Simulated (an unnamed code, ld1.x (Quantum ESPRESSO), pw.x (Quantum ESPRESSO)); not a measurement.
# From atom to crystal: PAW potential for magnesium (Mg)

magnesium (Mg), PAW, made with ld1.x (Quantum ESPRESSO) 7.5 (PBEsol, scalar-relativistic). Core [Ne], reference 3s2 3p0. Waves: 3s (bound): rcut 2.45, rcutus 2.80 bohr; 3s channel at 4.1 Ry: rcut 2.45, rcutus 2.80 bohr; 3p (bound, empty): rcut 2.15, rcutus 2.45 bohr; 3p channel at 3.6 Ry: rcut 2.15, rcutus 2.45 bohr; 3d channel at 0.5 Ry: rcut 2.40, rcutus 2.75 bohr. Local part: all-electron potential smoothed inside 2.55 bohr (lloc = -2). Core correction: Bessel-smoothed model core, default radius (core density twice the valence density). Augmentation charge: PSQ, inside the norm-conserving radii.

Crystal test: bcc Mg in pw.x 7.5, no spin, 13³ k-points, Fermi–Dirac smearing 0.01 Ry, cutoffs 40/320 Ry. The reference is all-electron LAPW (unnamed code) with the same functional, mesh and smearing; V0 and B0 come from Birch–Murnaghan fits to the pressures at five volumes. Errors are pseudo minus all-electron; Δ is the rms difference of the E(V) curves that follow from these fits, minima aligned, over ±6 % about the mean V0. Mesh and smearing are coarse, so the numbers serve the comparison and aren't converged zero-temperature values; the lattice is a test structure that the element need not adopt.

All-electron: a0 = 3.559 Å (V0 = 22.55 Å³/atom), B0 = 36.1 GPa.

Task: How far does the potential miss the all-electron equation of state?

Result: mean pressure error (GPa): -0.05; a0 (Å): 3.558; a0 error (%): -0.05; B0 error (%): +1.8; Δ (meV/atom): 0.3. Atomic configuration tests: test run stopped at test 1 of 5 (negative rho).

| V (Å³/atom) | P all-electron (GPa) | P pseudo (GPa) |
| --- | --- | --- |
| 21.324 | 2.25 | 2.22 |
| 21.885 | 1.14 | 1.10 |
| 22.446 | 0.16 | 0.11 |
| 23.007 | -0.70 | -0.77 |
| 23.568 | -1.46 | -1.54 |

Task: At the middle volume, how do free energy and pressure move when the wave cutoff is lowered (ecutrho held at 320 Ry)?

Result:

```json
{"cutoff (Ry)": "18", "shift of F (meV/atom)": "+0.1", "shift of P (GPa)": "-0.00"}
{"cutoff (Ry)": "24", "shift of F (meV/atom)": "+0.1", "shift of P (GPa)": "+0.00"}
{"cutoff (Ry)": "32", "shift of F (meV/atom)": "+0.0", "shift of P (GPa)": "+0.00"}
```

The run at the middle volume (84 k-points, 7 iterations) took about 5.5 s on one core of a shared host (Neoverse-V2, 96 threads, 742 GiB, load 30).
